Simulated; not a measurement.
# NaSbSe2: the cost of one run

Computed with an electronic-structure code (DFT PBEsol, scalar-relativistic, plane waves, PAW, unless a step's input says otherwise).

## 1. Starting point

Symmetry: P4/mmm, No. 123, tetragonal system. Conventional cell: a = 4.181 Å, b = 4.181 Å, c = 5.715 Å, α = 90.00°, β = 90.00°, γ = 90.00°. Around Na (site symmetry 4/mmm) lie 6 Se at 2.86 to 2.96 Å. Sb (site symmetry 4/mmm) has 6 Se at 2.86 to 2.96 Å as nearest neighbours. Se (site symmetry 4/mmm) has 2 Na at 2.86 Å and 4 Sb at 2.96 Å as nearest neighbours. Se (site symmetry 4/mmm) has 2 Sb at 2.86 Å and 4 Na at 2.96 Å as nearest neighbours.

Coordinates:

```cif
data_structure
_symmetry_space_group_name_H-M 'P4/mmm'
_symmetry_Int_Tables_number 123
_cell_length_a 4.1814
_cell_length_b 4.1814
_cell_length_c 5.7146
_cell_angle_alpha 90.000
_cell_angle_beta 90.000
_cell_angle_gamma 90.000
_cell_volume 99.91
loop_
_atom_site_label
_atom_site_type_symbol
_atom_site_symmetry_multiplicity
_atom_site_Wyckoff_symbol
_atom_site_fract_x
_atom_site_fract_y
_atom_site_fract_z
_atom_site_occupancy
Na1 Na 1 a 0.00000 0.00000 0.00000 1
Sb1 Sb 1 d 0.50000 0.50000 0.50000 1
Se1 Se 1 b 0.00000 0.00000 0.50000 1
Se2 Se 1 c 0.50000 0.50000 0.00000 1
```

The structure comes from the Materials Project (structure only).

## 2. Strain and moves within the space group

The change: strain xx, yy, zz, yz, xz, xy = -1.7, -1.7, -4.7, +0.0, +0.0, +0.0 %.

The input, input.yaml:

```yaml
crystal:
  lattice:
    - [4.1096043792, 0.0, 0.0]
    - [0.0, 4.1096043792, 0.0]
    - [0.0, 0.0, 5.4450223086]
  atoms:
    - { symbol: Na, position: [0.0, 0.0, 0.0] }
    - { symbol: Sb, position: [0.5, 0.5, 0.5] }
    - { symbol: Se, position: [0.0, 0.0, 0.5] }
    - { symbol: Se, position: [0.5, 0.5, 0.0] }
basis:
  ecutwfc: 420
kpoints:
  mp_grid: { grid: [10, 10, 8] }
hamiltonian:
  xc: pbesol
scf:
  occupations: { method: gaussian, width: 0.1 }
output:
  forces: true
  stress: true
  eigenvalues: true
```

Q: Estimate wall time and peak memory on 1 thread of an Arm CPU, shared host.

About 20 s, with a peak of 0.51 GiB.
